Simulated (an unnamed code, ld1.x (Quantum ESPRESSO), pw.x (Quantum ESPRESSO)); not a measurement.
Equation-of-state test of one ultrasoft potential (manganese)

manganese (Mn), ultrasoft, made with ld1.x (Quantum ESPRESSO) 7.5 (PBEsol, scalar-relativistic). Core [Ar], reference 3d5 4s2 4p0. Waves: 4s (bound): rcut 1.65, rcutus 2.30 bohr; 4s channel at 1.25 Ry: rcut 1.65, rcutus 2.30 bohr; 4p (bound, empty): rcut 3.00, rcutus 3.95 bohr; 4p channel at 2.6 Ry: rcut 3.00, rcutus 3.95 bohr; 3d (bound): rcut 1.55, rcutus 1.85 bohr; 3d channel at 0.15 Ry: rcut 1.55, rcutus 1.85 bohr. Local part: all-electron potential smoothed inside 2.55 bohr (lloc = -1). Core correction: a·sin(br)/r model core inside 1.75 bohr. Augmentation charge: PSQ, inside the norm-conserving radii.

Atomic tests: cutoffs needed: 30 Ry and 50 Ry (the cutoffs (Ry, on a coarse ladder) from which the occupation-weighted sum of valence levels, in a spherical-Bessel basis at the reference potential, stays within 10 and 1 mRy of its value at 400 Ry); ghost test: no extra level below or beside the all-electron valence levels (s, p, d, f tested) (spherical-Bessel basis up to 400 Ry, 20 bohr box); configuration tests: 1 of 7 tests not solved or not reliable.

Crystal test: bcc Mn in pw.x 7.5, no spin, 17³ k-points, Fermi–Dirac smearing 0.01 Ry, cutoffs 60/480 Ry. The reference is all-electron LAPW (unnamed code) with the same functional, mesh and smearing; V0 and B0 come from Birch–Murnaghan fits to the pressures at five volumes. Errors are pseudo minus all-electron; Δ is the rms difference of the E(V) curves that follow from these fits, minima aligned, over ±6 % about the mean V0. Mesh and smearing are coarse, so the numbers serve the comparison and aren't converged zero-temperature values; the lattice is a test structure that the element need not adopt. Spin polarisation and strong correlation are left out, which matters for this element.

```tsv
V (Å³/atom)	P all-electron (GPa)	P pseudo (GPa)
9.888	18.00	34.20
10.148	8.65	24.22
10.408	0.50	15.38
10.668	-6.62	7.53
10.928	-12.82	0.56
```

All-electron: a0 = 2.752 Å (V0 = 10.43 Å³/atom), B0 = 302.1 GPa.

Pseudopotential: mean pressure error (GPa): +14.84. The pressure does not cross zero within the volumes sampled, so no fit is given. The largest radius (3.95 bohr) exceeds half the bond length (2.25 bohr), so the spheres overlap, which is one possible source of error among others. This is a poor potential for the solid. Atomic configuration tests: 1 of 7 tests not solved or not reliable.

Question: At the middle volume, how do free energy and pressure move when the wave cutoff is lowered (ecutrho held at 480 Ry)?

Answer:

```json
{"cutoff (Ry)": "27", "shift of F (meV/atom)": "+181.5", "shift of P (GPa)": "-18.89"}
{"cutoff (Ry)": "36", "shift of F (meV/atom)": "+51.7", "shift of P (GPa)": "+0.09"}
{"cutoff (Ry)": "48", "shift of F (meV/atom)": "+7.5", "shift of P (GPa)": "-1.13"}
```

Input at the middle volume:

```
&control
  calculation='scf', prefix='x', pseudo_dir='./', outdir='./tmp', tstress=.true., disk_io='low'
/
&system
  ibrav=0, nat=1, ntyp=1, ecutwfc=60, ecutrho=480, nbnd=11,
  occupations='smearing', smearing='fd', degauss=0.01
/
&electrons
  conv_thr=1e-09, mixing_beta=0.4, electron_maxstep=70
/
ATOMIC_SPECIES
Mn 1.0 Mn.UPF
CELL_PARAMETERS angstrom
  -1.37542136 1.37542136 1.37542136
  1.37542136 -1.37542136 1.37542136
  1.37542136 1.37542136 -1.37542136
ATOMIC_POSITIONS crystal
Mn 0.0000 0.0000 0.0000
K_POINTS automatic
17 17 17 0 0 0
```

```bash
pw.x < Mn.scf.in > Mn.scf.out
```

Lines of the output:

```
Message from routine setup:
     using ibrav=0 with symmetry is DISCOURAGED, use correct ibrav instead
     lattice parameter (alat)  =       4.5019  a.u.
     unit-cell volume          =      70.2367 (a.u.)^3
     number of electrons       =         7.00
     number of Kohn-Sham states=           11
     kinetic-energy cutoff     =      60.0000  Ry
     charge density cutoff     =     480.0000  Ry
     scf convergence threshold =      1.0E-09
     Exchange-correlation= PBESOL
     number of k points=   165  Fermi-Dirac smearing, width (Ry)=  0.0100
     iteration #  1     ecut=    60.00 Ry     beta= 0.40
     total energy              =     -31.46224016 Ry
     estimated scf accuracy    <       0.10998457 Ry
     iteration #  2     ecut=    60.00 Ry     beta= 0.40
     total energy              =     -31.48866106 Ry
     estimated scf accuracy    <       0.01161907 Ry
     iteration #  3     ecut=    60.00 Ry     beta= 0.40
     total energy              =     -31.49061630 Ry
     estimated scf accuracy    <       0.00075402 Ry
     iteration #  4     ecut=    60.00 Ry     beta= 0.40
     total energy              =     -31.49063859 Ry
     estimated scf accuracy    <       0.00000503 Ry
     iteration #  5     ecut=    60.00 Ry     beta= 0.40
     total energy              =     -31.49063905 Ry
     estimated scf accuracy    <       0.00000076 Ry
     iteration #  6     ecut=    60.00 Ry     beta= 0.40
     total energy              =     -31.49063905 Ry
     estimated scf accuracy    <       0.00000002 Ry
     iteration #  7     ecut=    60.00 Ry     beta= 0.40
     total energy              =     -31.49063906 Ry
     estimated scf accuracy    <       0.00000004 Ry
     iteration #  8     ecut=    60.00 Ry     beta= 0.40
     the Fermi energy is    15.0720 ev
!    total energy              =     -31.49063907 Ry
     estimated scf accuracy    <          5.0E-11 Ry
     smearing contrib. (-TS)   =      -0.00891943 Ry
     The total energy is F=E-TS. E is the sum of the following terms:
     one-electron contribution =       7.43736246 Ry
     hartree contribution      =       4.14633673 Ry
     xc contribution           =      -8.76168701 Ry
     ewald contribution        =     -34.30373181 Ry
     convergence has been achieved in   8 iterations
          total   stress  (Ry/bohr**3)                   (kbar)     P=      153.77
```

The run at the middle volume (165 k-points, 8 iterations) took about 12 s on one core of a shared host (Neoverse-V2, 96 threads, 742 GiB, load 47).
